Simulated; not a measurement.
System: Cs₂LiCeCl₆ (parent space group No. 225, strained and rattled), 10 atoms in the cell.

```
Cs Li Ce Cl
1.0
    -0.09575    5.24117    5.20473
     5.15742   -0.11325    5.22223
     5.12054    5.22179   -0.07637
Cs Li Ce Cl
2 1 1 6
Direct
  0.41486 0.91764 0.98914
  0.92596 0.41794 0.48468
  0.16987 0.66603 0.74601
  0.67654 0.18461 0.22592
  0.41915 0.43430 0.49047
  0.92512 0.43152 0.98541
  0.93776 0.91923 0.97955
  0.92781 0.91247 0.48615
  0.42511 0.43855 0.95500
  0.42114 0.93204 0.47393
```

Computed with PBE, plane waves, PAW datasets (generated soft set 1).

Cutoff 420 eV; k-mesh 2×2×2 Γ-centred; Fermi–Dirac smearing of 0.15 eV; no spin polarisation; no spin–orbit coupling.

As given, the pressure is 3.07 GPa.

| atom | Fx (eV/Å) | Fy (eV/Å) | Fz (eV/Å) |
| --- | --- | --- | --- |
| Cs1 | -0.011 | 0.008 | 0.107 |
| Cs2 | 0.033 | 0.003 | 0.068 |
| Li3 | -0.017 | -0.082 | 0.115 |
| Ce4 | 0.046 | -0.124 | -0.631 |
| Cl5 | 0.413 | -0.072 | -0.040 |
| Cl6 | -0.013 | -0.003 | 0.986 |
| Cl7 | -0.628 | -0.085 | -0.016 |
| Cl8 | 0.090 | 0.317 | 0.016 |
| Cl9 | 0.067 | 0.080 | -0.043 |
| Cl10 | 0.022 | -0.042 | -0.563 |

**Question.** The cell is scaled to 98 % of its volume at fixed fractional coordinates. What happens?

**Answer.** The pressure goes up by 0.824 GPa to 3.897 GPa, a clamped-ion bulk modulus of about 41 GPa at this volume, and the free energy changes by +12.5 meV/atom.

```csv
atom,Fx (eV/Å),Fy (eV/Å),Fz (eV/Å)
Cs1,-0.012,0.010,0.119
Cs2,0.032,0.004,0.074
Li3,-0.017,-0.094,0.123
Ce4,0.056,-0.149,-0.655
Cl5,0.535,-0.075,-0.046
Cl6,-0.015,-0.004,1.145
Cl7,-0.759,-0.086,-0.021
Cl8,0.091,0.432,0.009
Cl9,0.067,0.003,-0.046
Cl10,0.021,-0.041,-0.701
```

The stress includes the program's correction for the finite plane-wave basis.

The k-mesh is coarse, so these values belong to this mesh and can lie far from the converged ones. The open f shell is treated without spin here, so this is a model state and not the ground state.
